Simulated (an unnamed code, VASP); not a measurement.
# One calculation of Ni, two programs

```
CELL_PARAMETERS angstrom
1.27901 2.21531 0.00000
-1.27901 2.21531 0.00000
0.00000 0.00000 4.00548
ATOMIC_POSITIONS crystal
Ni 0.33333 0.33334 0.25000
Ni 0.66666 0.66667 0.75000
```

The cell was built by a generator and needn't be a form met in nature.

Alike in both runs: task single point; functional PBE; k mesh 8 × 8 × 5; no spin polarisation.

```csv
,VASP,unnamed code
version,VASP 6.6.1,unnamed code
potentials or method,"VASP PAW PBE potentials, release 64 (Ni)",PAW plane waves
plane-wave cutoff (eV),520,420
occupations,"fermi-dirac, width 0.1 eV",fermi-dirac
valence electrons in the cell,20,36
```

|  | VASP | unnamed code | unnamed code less VASP |
| --- | --- | --- | --- |
| gap on the k mesh at the Fermi level (eV) | none | none | - |
| pressure (GPa) | -6.7 | -6.8 | -0.10 |
| largest component of the traceless stress (GPa) | 4.81 | 4.96 | +0.145 |

A gap of «none» marks a metal or a gap that the smearing closes. The two sets of potentials don't hold the same shells in valence. The unnamed code warned: «structure_snapped_to_symmetry».

Caveats: the run has no spin polarisation. Spin polarisation is off, so any magnetic state and its effect on volume and gap are missing.

Run times:

|  | VASP | unnamed code |
| --- | --- | --- |
| wall time | not given | 0.65 s |
| run on | 1 core | 1 thread |
| processor | AMD EPYC 7R13 (Zen 3) | Intel Xeon Platinum 8488C (Sapphire Rapids) |
| launch command | `mpirun -np 1 vasp_std > vasp.out` | `dft run input.yaml --threads 1 --pin off --max-ram 2560MiB --backend cpu --events-out ev --progress --plain --runs-dir out` |

Each time is that of a single run on a shared host, so it is rough. A time includes anything else that the run computed. The unnamed code was a development build.
